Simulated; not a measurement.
The calculation used DFT PBE, scalar-relativistic, plane waves, PAW. Settings: cutoff 420 eV, Γ-centred meshes spaced at most about 0.3 Å⁻¹, and about 0.25 Å⁻¹ or finer for metals (2π included), Gaussian smearing. Collinear spin in cells that started with moments and kept them past the coarse steps, no spin elsewhere.

Each of these unrelaxed guesses is relaxed in cell and atoms within its symmetry. A guess keeps its type if space group and coordination stay and the shape of the cell changes little (axis ratios within about 15 %, angles within 6°); the volume may change.

1. B5C

```cif
data_structure
_symmetry_space_group_name_H-M 'P-6m2'
_symmetry_Int_Tables_number 187
_cell_length_a 2.5102
_cell_length_b 2.5102
_cell_length_c 12.5608
_cell_angle_alpha 90.000
_cell_angle_beta 90.000
_cell_angle_gamma 120.000
_cell_volume 68.54
loop_
_atom_site_label
_atom_site_type_symbol
_atom_site_symmetry_multiplicity
_atom_site_Wyckoff_symbol
_atom_site_fract_x
_atom_site_fract_y
_atom_site_fract_z
_atom_site_occupancy
B1 B 2 i 0.66667 0.33333 0.16976 1
B2 B 2 g 0.00000 0.00000 0.33337 1
B3 B 1 f 0.66667 0.33333 0.50000 1
C1 C 1 a 0.00000 0.00000 0.00000 1
```

2. HfSi2N2

```cif
data_structure
_symmetry_space_group_name_H-M 'P4/mmm'
_symmetry_Int_Tables_number 123
_cell_length_a 3.9744
_cell_length_b 3.9744
_cell_length_c 5.3253
_cell_angle_alpha 90.000
_cell_angle_beta 90.000
_cell_angle_gamma 90.000
_cell_volume 84.12
loop_
_atom_site_label
_atom_site_type_symbol
_atom_site_symmetry_multiplicity
_atom_site_Wyckoff_symbol
_atom_site_fract_x
_atom_site_fract_y
_atom_site_fract_z
_atom_site_occupancy
Hf1 Hf 1 c 0.50000 0.50000 0.00000 1
Si1 Si 2 e 0.00000 0.50000 0.50000 1
N1 N 2 h 0.50000 0.50000 0.38280 1
```

3. TiSb2Se2 (collinear spin from parallel moments)

```cif
data_structure
_symmetry_space_group_name_H-M 'P-3m1'
_symmetry_Int_Tables_number 164
_cell_length_a 4.6658
_cell_length_b 4.6658
_cell_length_c 8.0186
_cell_angle_alpha 90.000
_cell_angle_beta 90.000
_cell_angle_gamma 120.000
_cell_volume 151.18
loop_
_atom_site_label
_atom_site_type_symbol
_atom_site_symmetry_multiplicity
_atom_site_Wyckoff_symbol
_atom_site_fract_x
_atom_site_fract_y
_atom_site_fract_z
_atom_site_occupancy
Ti1 Ti 1 a 0.00000 0.00000 0.00000 1
Sb1 Sb 2 d 0.33333 0.66667 0.62930 1
Se1 Se 2 d 0.33333 0.66667 0.26217 1
```

4. TiGe4Mo

```cif
data_structure
_symmetry_space_group_name_H-M 'Cmmm'
_symmetry_Int_Tables_number 65
_cell_length_a 5.0065
_cell_length_b 8.7287
_cell_length_c 5.0065
_cell_angle_alpha 90.000
_cell_angle_beta 90.000
_cell_angle_gamma 90.000
_cell_volume 218.79
loop_
_atom_site_label
_atom_site_type_symbol
_atom_site_symmetry_multiplicity
_atom_site_Wyckoff_symbol
_atom_site_fract_x
_atom_site_fract_y
_atom_site_fract_z
_atom_site_occupancy
Ti1 Ti 2 c 0.50000 0.00000 0.50000 1
Ge1 Ge 4 i 0.50000 0.83833 0.00000 1
Ge2 Ge 4 j 0.00000 0.83833 0.50000 1
Mo1 Mo 2 a 0.00000 0.00000 0.00000 1
```

5. Mg3NiSe4 (collinear spin from parallel moments)

```cif
data_structure
_symmetry_space_group_name_H-M 'P4/mmm'
_symmetry_Int_Tables_number 123
_cell_length_a 3.9481
_cell_length_b 3.9481
_cell_length_c 11.1670
_cell_angle_alpha 90.000
_cell_angle_beta 90.000
_cell_angle_gamma 90.000
_cell_volume 174.07
loop_
_atom_site_label
_atom_site_type_symbol
_atom_site_symmetry_multiplicity
_atom_site_Wyckoff_symbol
_atom_site_fract_x
_atom_site_fract_y
_atom_site_fract_z
_atom_site_occupancy
Mg1 Mg 2 g 0.00000 0.00000 0.75000 1
Mg2 Mg 1 c 0.50000 0.50000 0.00000 1
Ni1 Ni 1 d 0.50000 0.50000 0.50000 1
Se1 Se 1 a 0.00000 0.00000 0.00000 1
Se2 Se 2 h 0.50000 0.50000 0.25000 1
Se3 Se 1 b 0.00000 0.00000 0.50000 1
```

Q: Which guesses survive the relaxation?

A: Guesses 2, 4 and 5 keep their type.

| guess | kept | start group | end group | V start (Å³/atom) | V end | b/a and c/a, end over start | nearest neighbours start | nearest neighbours end |
| --- | --- | --- | --- | --- | --- | --- | --- | --- |
| 1 | no | P-6m2 | P-6m2 | 11.4 | 10.9 | 1.00, 3.01 | B 12, C 12 | B 6, C 6 |
| 2 | yes | P4/mmm | P4/mmm | 16.8 | 19.8 | 1.00, 0.92 | Hf 2, N 1, Si 4 | Hf 2, N 1, Si 4 |
| 3 | no | P-3m1 | P-3m1 | 30.2 | 26.9 | 1.00, 1.72 | Sb 4, Se 4, Ti 6 | Sb 3, Se 3, Ti 6 |
| 4 | yes | Cmmm | Cmmm | 18.2 | 15.8 | 1.01, 0.99 | Ge 10, Mo 10, Ti 10 | Ge 10, Mo 10, Ti 10 |
| 5 | yes | P4/mmm | P4/mmm | 21.8 | 19.5 | 1.00, 0.99 | Mg 6, Ni 6, Se 6 | Mg 6, Ni 6, Se 6 |

Neighbours count within 15 % of an atom's shortest distance; end groups are read at 0.02 Å (0.05 Å in metals).

No dispersion correction is applied, so the spacing and binding between layers, chains or molecules are poorly described (B5C P-6m2, TiSb2Se2 P-3m1). Spin–orbit coupling, which can matter for Hf and Sb, is left out. No Hubbard U is applied to the 3d shell of Ni. Cells relaxed within their symmetry can be saddle points.

Cost: 5 of the runs behind this (PBE cell relaxation; inputs of 5 to 8 atoms) took 3.3 to 21 min of wall time each (median 5.2 min), on one thread of AMD EPYC (Zen 3) or Intel Xeon at 2.5 GHz (Skylake/Cascade Lake). Launch command: `dft run input.yaml --threads 1 --pin off --max-ram 2560MiB --backend cpu --events-out ev --progress --plain --runs-dir out`. The hosts were shared, so the times are rough. The program was a development build.
